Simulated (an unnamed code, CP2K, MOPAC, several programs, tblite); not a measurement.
Energy against volume for an ordered 4-atom cell of InGaN₂ on the zincblende lattice (R3m), at fixed shape and fractional coordinates, computed by several methods (PBE and r2SCAN, where shown, with plane waves in the unnamed code); the cell shown is that of r2SCAN. With free coordinates or axes held, a curve is too stiff, and on another method's shape its minimum isn't the method's own volume. Space group R3m (No. 160), trigonal; conventional cell a = 3.354 Å, c = 16.571 Å, 13.46 Å³ an atom. Ga is surrounded by 4 N at 1.92–2.03 Å; In is surrounded by 4 N at 2.11–2.17 Å; N is surrounded by 3 Ga at 2.03 Å and 1 In at 2.17 Å; N is surrounded by 1 Ga at 1.92 Å and 3 In at 2.11 Å. (Calculated; spin-unpolarised; the phase may be known or hypothetical.) Energies count from each curve's lowest point; fits are third-order Birch-Murnaghan.

```cif
data_structure
_symmetry_space_group_name_H-M 'R3m:H'
_symmetry_Int_Tables_number 160
_cell_length_a 3.3543
_cell_length_b 3.3543
_cell_length_c 16.5706
_cell_angle_alpha 90.000
_cell_angle_beta 90.000
_cell_angle_gamma 120.000
_cell_volume 161.46
loop_
_atom_site_label
_atom_site_type_symbol
_atom_site_symmetry_multiplicity
_atom_site_Wyckoff_symbol
_atom_site_fract_x
_atom_site_fract_y
_atom_site_fract_z
_atom_site_occupancy
Ga1 Ga 3 a 0.66667 0.33333 0.33230 1
In1 In 3 a 0.33333 0.66667 0.16614 1
N1 N 3 a 0.33333 0.66667 0.03508 1
N2 N 3 a 0.66667 0.33333 0.21648 1
```

light PBE (260 eV and a coarse mesh), on the shape of the cell shown:
```csv
V (Å³/atom),E (meV/atom)
12.379,87.60
12.917,37.04
13.455,0.00
13.993,10.37
14.532,20.08
15.070,46.25
```
The points scatter about the fit by more than 0.3 meV an atom, since at so low a cutoff the number of plane waves jumps with the volume, so no fit is quoted.

Q: GFN2-xTB (tblite), on the shape of the cell shown, as a cluster of 108 atoms at the zone centre, gives
```
V (Å³/atom)  E (meV/atom)
     11.841         11.95
     12.648          0.00
     13.455         24.10
     14.262         71.56
     15.070        135.38
```
What equilibrium volume and bulk modulus follow?

A: V₀ = 12.46 Å³ an atom and B₀ = 118 GPa.

PM7 (MOPAC), on the shape of the cell shown, as a cluster of 108 atoms at the zone centre:

| V (Å³/atom) | E (meV/atom) |
| --- | --- |
| 11.841 | 255.98 |
| 12.648 | 68.49 |
| 13.455 | 0.00 |
| 14.262 | 19.50 |
| 15.070 | 112.19 |

The points scatter about the fit by more than 0.3 meV an atom, so no fit is quoted.

PBE/DZVP (CP2K), on the shape of the cell shown:
```tsv
V (Å³/atom)	E (meV/atom)
11.841	212.96
12.648	83.37
13.455	17.20
14.262	0.00
15.070	21.86
```
V₀ = 14.18 Å³ an atom and B₀ = 138 GPa.

Q: PBE, on the shape of its own relaxed cell, gives
```
V (Å³/atom)  E (meV/atom)
     13.056         24.95
     13.473          5.90
     13.890          0.00
     14.307          5.25
     14.723         19.82
```
What equilibrium volume and bulk modulus follow?

A: V₀ = 13.89 Å³ an atom and B₀ = 142 GPa.

Wall-clock times, where recorded: PBE single point in the unnamed code (11 runs, 4 atoms), 0.59 to 3.6 s each on 2 threads. They ran on AMD EPYC 7R43 (Zen 3). Each time covers all that its run computed. The hosts were shared with other jobs. The unnamed code was a development build.
